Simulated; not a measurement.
Computed with an electronic-structure code, DFT PBE, scalar-relativistic, plane waves, PAW. Cutoff 420 eV, Γ-centred meshes of about 0.25 Å⁻¹ or finer for metals and 0.3 Å⁻¹ for insulators (2π included), Gaussian smearing. No spin polarisation.

These are static total energies at zero pressure.

Two relaxed structures of Ga2PdS2:

A. Space group R-3m (No. 166), trigonal, a = 3.497 Å, c = 29.420 Å. Around Ga lie 3 S at 2.35 Å and 3 Pd at 2.70 Å; Pd has 6 Ga at 2.70 Å; around S lie 3 Ga at 2.35 Å.

B. Space group I4/mmm (No. 139), tetragonal, a = 3.421 Å, c = 16.893 Å. Ga has 4 S at 2.57 Å and 4 Pd at 2.88 Å; around Pd lie 2 S at 2.41 Å and 8 Ga at 2.88 Å; S has 1 Pd at 2.41 Å and 4 Ga at 2.57 Å.

**Question.** Which would you expect to be lower, and how large is the difference?

**Answer.** A is lower, by 130 meV/atom. A has space group R-3m (No. 166), 20.8 Å³/atom and no gap on its mesh; B has space group I4/mmm (No. 139), 19.8 Å³/atom and no gap. Counting S atoms around Ga and Pd (those within 1.25 times the shortest such distance or 1.15 times the sum of covalent radii, 1.27 where that leaves under three; the shortest distance is added where it exceeds 1.18 times the sum of covalent radii), A has Ga 3, Pd 6 from 3.6 Å and B has Ga 4, Pd 2. Both come from trial cells of a structure search, whose lowest cell (P-1, 21.5 Å³/atom) lies 52 meV/atom below the lower of the two.

Weakly bound directions are ill-defined at this level, which has no dispersion term (R-3m, I4/mmm), and this can change margins and order among such cells. Trial moments fell under 0.15 μB along the way in R-3m and I4/mmm; another start might hold them. Cells relaxed within their symmetry can be saddle points. Some structure types and database cells were kept out of the candidates from the start, so a known form may be missing.

Wall-clock times, where recorded: PBE single point (4 runs, 5 atoms), 12 to 19 s each; PBE cell relaxation (3 runs, 5 to 10 atoms), 2.3 to 9.1 min each. They ran on one thread of Intel Xeon 6975P-C (Granite Rapids). Launch command: `dft run input.yaml --threads 1 --pin off --max-ram 2560MiB --backend cpu --events-out ev --progress --plain --runs-dir out`. This isn't a like-for-like benchmark. The hosts were shared, and the program was a development build.
